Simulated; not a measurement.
A free-standing honeycomb monolayer of NaH was relaxed with 4 functionals, cell and atoms free, the symmetry of the start kept (meshes: PBE 12×12×1, r2SCAN 12×12×1, PBEsol 12×12×1, LDA 12×12×1). Computed, not measured; no magnetism was allowed, and whether the structure is a known phase isn't checked.

The PBE result:
```xyz
2
Lattice="3.7271 0.0000 0.0000 -1.8635 3.2278 0.0000 0.0000 0.0000 24.6000" Properties=species:S:1:pos:R:3 pbc="T T F"
Na    0.0000    2.1518    8.2000
H     1.8635    1.0759    8.2000
```
Periodic in the plane only; c spans the vacuum.

The sheet's in-plane cell has a = 3.727 Å, b = 3.727 Å (γ = 120.0°), and its outermost atoms lie 0.00 Å apart along the normal. Na is surrounded by 3 H at 2.15 Å; H is surrounded by 3 Na at 2.15 Å.

Question: What lattice does PBEsol give?

Answer: a = 3.712 Å; the area differs by -0.8 % from PBE's. Around Na lie 3 H at 2.14 Å; around H lie 3 Na at 2.14 Å.

Question: How does the cell change with r2SCAN?

Answer: a = 3.727 Å; the area differs by 0.0 % from PBE's. Na is surrounded by 3 H at 2.15 Å; H is surrounded by 3 Na at 2.15 Å.

Question: Held at the r2SCAN cell, what mean stress do LDA and PBE find, and does its sign point to their own minimum?

Answer: Yes. LDA -0.46 N/m, and its relaxed area is -4.7 % from r2SCAN's; PBE +0.02 N/m, and its relaxed area is 0.0 % from r2SCAN's. Compression counts positive, so a positive stress asks for a larger cell.

Wall times with 2 atoms in the input: LDA single point, 3.3 s; PBE band structure, 4.5 s; PBEsol relaxation, 6.3 s; LDA relaxation, 7.4 s; r2SCAN relaxation, 11 s; PBE relaxation, 19 s. They ran on 4 threads of Arm Neoverse N1. Launch command: `dft run input.yaml --threads 4 --pin off --max-ram 5529MiB --backend cpu --events-out ev --progress --plain --runs-dir out`. Each time covers all that its run computed. The hosts were shared, and the program was a development build.
